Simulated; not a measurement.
Crystal: TaTe.

```
Ta Te
1.0
     3.61695    0.00000    0.00000
     0.00000    3.61695    0.00000
     0.00000    0.00000    3.61695
Ta Te
1 1
Direct
  0.00000 0.00000 0.00000
  0.50000 0.50000 0.50000
```

The cell was built by a generator and needn't be a form met in nature.

Program: an electronic-structure code. Alike in all runs: potentials or basis built-in PAW; no spin polarisation; cell as given; k mesh 4 × 4 × 4; cutoff (eV) 420; smearing fermi-dirac 0.05 eV; the mesh is coarse, so values aren't converged.

**Question.** Order these runs on this cell by their pressure, lowest first.
A. level HSEsol; points for each segment of the path 4
B. level B3LYP
C. level HSE06; points for each segment of the path 4
D. level HF

**Answer.** A (-22.8 GPa), C (-20.2 GPa), B (-14.1 GPa), D (-11.5 GPa).

Caveats: all runs use coarse meshes; the PAW data sets come from PBE, with cores solved anew for the run's functional, which leaves a small shift of forces and pressure; the thresholds are loose for stress; so large a pressure means that the cell lies far from this level's equilibrium, or that cutoff or potentials fall short (some runs).

Wall time of the runs with 2 atoms in the input: B3LYP single point, 6.7 s; HSE06 band structure, 12 s; HSEsol band structure, 13 s; HF single point, 16 s. They ran on one NVIDIA H100 GPU, with 2 threads of AMD EPYC 7R13 (Zen 3). Each time covers all that its run computed. The hosts were shared with other jobs. The program was a development build.
